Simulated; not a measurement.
An input:

```yaml
crystal:
  lattice:
    - [-1.6511317425, 1.6511317425, 1.6511317425]
    - [1.6511317425, -1.6511317425, 1.6511317425]
    - [1.6511317425, 1.6511317425, -1.6511317425]
  atoms:
    - { symbol: Nb, position: [0.0, 0.0, 0.0] }
hamiltonian:
  xc: r2scan
  pseudopotentials:
    kind: paw
    paw:
      Nb: "pseudopotentials/Nb.paw"
basis:
  ecutwfc: 500
  fft_grid_basis: typed
kpoints:
  mp_grid: { grid: [22, 22, 22], shift: [0, 0, 0] }
magnetization:
  spin_polarized: false
scf:
  occupations: { method: fermi_dirac, width: 0.1 }
output:
  stress: true
```

Terminal output

```
Engine: dft, x86_64-unknown-linux-gnu
Pseudopotentials: kind: paw
Pseudopotential: Nb, paw, valence charge 13, recommended cutoff 500 eV (meta_gga) 
Functional definition: r2SCAN
  parameter k0 = 0.174
  parameter k1 = 0.065
  parameter a1 = 4.9479
  exchange = r2scan_x(k0 = k0, k1 = k1, a1 = a1)
  correlation = r2scan_c
Crystal: 1 atoms, lattice volume = 18.005 Å³
Basis set: ecut = 500 eV, 459 PW (Γ), exchange–correlation on 96×96×96 points (64 copies of the dense FFT grid, shifted against one another)
Bands: 11, of which v1, the nominal top of the filled ones, is band 7 counted from 1 (6 counted from 0)
Symmetry: 48 space group operations
Space group: Im-3m (ITA 229), of the structure as read, at distance tolerance 2.6e-5 Å
k-points: 328 of 10648
Non-local potential: Nb, projectors of the file, l = 0: 3, l = 1: 2, l = 2: 2, l = 3: 1
PAW form: soft (Blöchl's): semilocal exchange-correlation on the pseudo side does not see the compensation charge
PAW frozen core: Nb, regenerated for the run's functional (the file was generated under x = pbe(κ = 0.804, μ = 0.2195149727645171), c = pbe(β = 0.06672455060314922))
PAW one-centre angular grid: Nb, 590 points (default); XC on 160 Gauss nodes
Initial density: superposition of atomic densities (neutral atoms: chi_scale 0, normalization atom), corrected by the library's trained network
Initial wavefunctions: pseudopotential atomic-orbital guess
Functional: x = r2scan, c = r2scan; τ floored in thin density (d = 2e-4 eV/Å³)
SCF iter   1: F=—  HF=-4563.655895 eV  |F-HF|=—  |Δ(HF+E_count)|=         —  Δρ=1.03e-2  dr2=1.54e-2  dr2_τ=9.76e-3  ethr=1.77e-3  ⟨swp⟩=5.1  Hψ=22134  notcnv=0
SCF iter   2: F=—  HF=-4563.652971 eV  |F-HF|=—  |Δ(HF+E_count)|=   2.92e-3  Δρ=3.41e-3  dr2=6.29e-4  dr2_τ=5.95e-4  ethr=1.18e-4  ⟨swp⟩=2.9  Hψ=8767  notcnv=0
SCF iter   3: F=—  HF=-4563.653292 eV  |F-HF|=—  |Δ(HF+E_count)|=   3.21e-4  Δρ=1.36e-3  dr2=9.17e-5  dr2_τ=1.89e-5  ethr=4.84e-6  ⟨swp⟩=1.8  Hψ=4744  notcnv=0
SCF iter   4: F=—  HF=-4563.653376 eV  |F-HF|=—  |Δ(HF+E_count)|=   8.38e-5  Δρ=7.54e-5  dr2=5.21e-7  dr2_τ=4.91e-8  ethr=7.05e-7  ⟨swp⟩=2.5  Hψ=5111  notcnv=0
iter 5 did not close the SCF: its close was put off for the readings that it lacked (scf_convergence_deferred on its scf_iter line)
SCF iter   5: F=-4563.653376 eV  HF=-4563.653376 eV  |F-HF|=5.03e-9  |Δ(HF+E_count)|=   2.81e-7  Δρ=2.40e-5  dr2=5.28e-8  dr2_τ=3.13e-8  ethr=4.01e-9  ⟨swp⟩=2.0  Hψ=5737  notcnv=0
SCF iter   6: F=-4563.653376 eV  HF=-4563.653376 eV  |F-HF|=6.48e-10  |Δ(HF+E_count)|=   5.61e-9  Δρ=5.14e-6  dr2=2.38e-9  dr2_τ=2.40e-10  ethr=4.06e-10  ⟨swp⟩=2.0  Hψ=12782  notcnv=0
SCF 1 converged in 6 iterations: F = -4563.653376 eV  dr2 = 2.38e-9
SCF converged after 6 iterations
Free energy (F): -4563.653376 eV
Harris-Foulkes:  -4563.653376 eV  (|F-HF|=6.48e-10)
Internal energy: -4563.607424 eV  (E = F + TS)
E sigma→0 (E₀):  -4563.630400 eV
Entropy (-TS):   -0.045951 eV (-45.951 meV/atom)
Fermi energy:    17.755367 eV
--- Per-component energies (eV) ---
  E_band       = -78.228234
  E_kinetic    = 394.277408
  E_local      = -690.773398  (includes V_loc(G=0)·N_el)
  E_nonlocal   = 119.513981
  E_hartree    = 214.503510
  E_xc         = -169.746146
  E_vxc        = -236.906274  (∫ρ·V_xc dr)
  E_paw        = -3090.258516  (= ΣΔE_a)
  E_vpaw       = -108.287741  (= ΣTr[D̂ρ^β])
  E_aug_tail   = 0.000004  (compensation charges beyond the density's cutoff)
  E_vtau       = 14.939821  (kinetic-family band-sum trace: ∫τ·v_τ [+ j·A + Jᵃ·Aᵃ] dr)
  E_ewald      = -1340.931837
  E_core_change = -0.192431  (= ΣΔE_core)
  E_smearing   = -0.045951  (= −TS)
  E_closure    = 0.000000  (closes the sum)
  Σ components = -4563.653376   (vs F -4563.653376, Δ=0.00e0)
--- Stress (GPa, compression-positive) ---
        0.339563      -0.000000       0.000000
       -0.000000       0.339563      -0.000000
        0.000000       0.000000       0.339563
  P = ⅓ Tr σ = 0.3396 GPa (3.396 kbar)
```

The r2SCAN equation of state behind this needed 11 s (wall time) on one thread (processor not recorded). The program was a development build.
